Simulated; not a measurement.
A crystal relaxed with r2SCAN has space group P6_3mc (No. 186) and a = 3.608 Å, c = 11.569 Å.

| atom | site | x | y | z |
| --- | --- | --- | --- | --- |
| Cd | 2a | 0.0000 | 0.0000 | 0.9984 |
| Cd | 2b | 0.3333 | 0.6667 | 0.2486 |
| Xx | 2a | 0.0000 | 0.0000 | 0.1893 |
| Xx | 2b | 0.3333 | 0.6667 | 0.4388 |

The r2SCAN gap is direct at Γ: 0.10 eV. HSE06 gives a direct gap of 1.04 eV at Γ. Meshes: r2SCAN 12×12×2, HSE06 6×6×2.

Q: Which element is Xx?
A. S
B. Te
C. O
D. Se

A: C. Xx is O: CdO (4H polytype). Around Cd lie 4 O at 2.19–2.21 Å; around Cd lie 4 O at 2.19–2.20 Å; around O lie 4 Cd at 2.19–2.21 Å; around O lie 4 Cd at 2.19–2.20 Å.

All values are calculated for a non-magnetic cell, which may be hypothetical.

The runs are scalar-relativistic, without spin-orbit coupling.

Gaps or overlaps of about a tenth of an eV are at the limit of these meshes: between the points read a gap can be smaller or closed.

The meshes of the hybrids are coarse, so their gaps aren't converged to the digits shown.

Timing: 5 timed runs behind this (inputs of 8 atoms) took 20 s to 2.4 min of wall time each (median 73 s), on 2 threads of AMD EPYC 7R13 (Zen 3), plus one NVIDIA H100 GPU for one of the runs. The hosts were shared, so the times are rough. The program was a development build.
